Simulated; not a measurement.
## Calculated 97Mo nuclear quadrupole resonance for Mo2C

Cell: a structure deposited in the COD, its atoms then relaxed with PBE in this cell.

Space group Pbcn (No. 60); a = 4.7350, b = 6.0250, c = 5.2100 Å.

| site | Wyckoff | site symmetry | x | y | z |
| --- | --- | --- | --- | --- | --- |
| Mo | 8d | 1 | 0.2461 | 0.1227 | 0.0794 |
| C | 4c | .2. | 0.0000 | 0.3773 | 0.2500 |

One atom of each set is listed.

Computed with an electronic-structure code: DFT, r2SCAN, plane waves and PAW (field gradients read without the response of the frozen cores, which leaves them typically 4 to 6 % off), scalar-relativistic, 500 eV cutoff, Γ-centred 7×6×7 k-points, Fermi–Dirac smearing 0.05 eV.

97Mo: I = 5/2, Q = 255.0 mb (year-2017 value). Static lattice, zero field.

Problem. At which frequencies do the 97Mo NQR lines lie?

Solution. For I = 5/2 and η = 0 the lines are 3|C_Q|/20 and twice that; η pulls their ratio below 2.

```tsv
site	atoms	V_zz (10²¹ V/m²)	C_Q (MHz)	η	line frequencies (MHz)
Mo	8	-6.62	-40.8	0.60	8.18, 11.5
```

Problem. And for Mo-95 (I = 5/2, Q = -22.00 mb) on Mo?

Solution. C_Q scales with Q to 3.52 MHz, with lines at 0.706, 0.995 MHz.

The run finds no gap above 0.1 eV (a metal, or nearly one), so the gradients can move by 10 % or more with the k-mesh. Without spin–orbit coupling (the program notes it for Mo) the gradients can shift by some per cent, and by up to a factor of two, as the program warns.

Timing: the run behind this (12 atoms in its input) needed 44 s on one thread of Intel Xeon 6975P-C (Granite Rapids), with a peak memory of 1.1 GiB. The command was `dft run input.yaml --threads 1 --pin off --max-ram 3072MiB --backend cpu --events-out ev --progress --plain --runs-dir out`. The host was shared with other jobs. The program was a development build.
